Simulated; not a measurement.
The calculation used DFT PBE, scalar-relativistic, plane waves, PAW. All cells share a 420 eV cutoff and Γ-centred k meshes spaced at most about 0.3 Å⁻¹ (about 0.25 or finer for metals, 2π included). No spin polarisation.

All energies are static (0 K, no zero-point motion).

Task: Which of these relaxed structures of Ca2H3 is the lowest in energy?
1.

```xyz
10
Lattice="5.4371 0.0000 0.0000 0.0000 5.4371 0.0000 0.0000 0.0000 5.4371" Properties=species:S:1:pos:R:3 pbc="T T T"
Ca    1.3593    1.3593    1.3593
Ca    1.3593    4.0778    4.0778
Ca    4.0778    4.0778    1.3593
Ca    4.0778    1.3593    4.0778
H     0.0000    2.7185    2.7185
H     0.0000    2.7185    0.0000
H     2.7185    0.0000    2.7185
H     0.0000    0.0000    2.7185
H     2.7185    0.0000    0.0000
H     2.7185    2.7185    0.0000
```

2.

```xyz
5
Lattice="3.7781 0.0000 0.0000 -1.8890 3.2719 0.0000 0.0000 0.0000 5.8641" Properties=species:S:1:pos:R:3 pbc="T T T"
Ca    0.0000    2.1813    1.5168
Ca    1.8890    1.0906    4.3473
H     0.0000    0.0000    0.0000
H     0.0000    2.1813    3.8358
H     1.8890    1.0906    2.0283
```

3.

```xyz
5
Lattice="3.9785 0.0000 0.0000 -1.9893 3.4455 0.0000 0.0000 0.0000 6.5347" Properties=species:S:1:pos:R:3 pbc="T T T"
Ca    0.0000    0.0000    5.1539
Ca    0.0000    0.0000    1.3808
H     1.9893    0.0000    0.0000
H    -0.9946    1.7227    0.0000
H     0.9946    1.7227    0.0000
```

Result: 2. The next of these, cell 1, lies 68 meV/atom higher. Forms: cell 2 La2O3 (A sesquioxide) type, P-3m1; cell 1 Pn-3m; cell 3 P6/mmm. Counting H atoms around Ca (those within 1.25 times the shortest such distance or 1.15 times the sum of covalent radii; a plus sign parts nearer from farther groups): cell 2 has Ca 4+3; cell 1 has Ca 6; cell 3 has Ca 6. All come from invented guesses.

With hydrogen, zero-point motion can shift such differences by 10 meV/atom or more. Cells relaxed within their symmetry can be saddle points. Some types were kept out of the candidates beforehand, so the set may lack a known form.
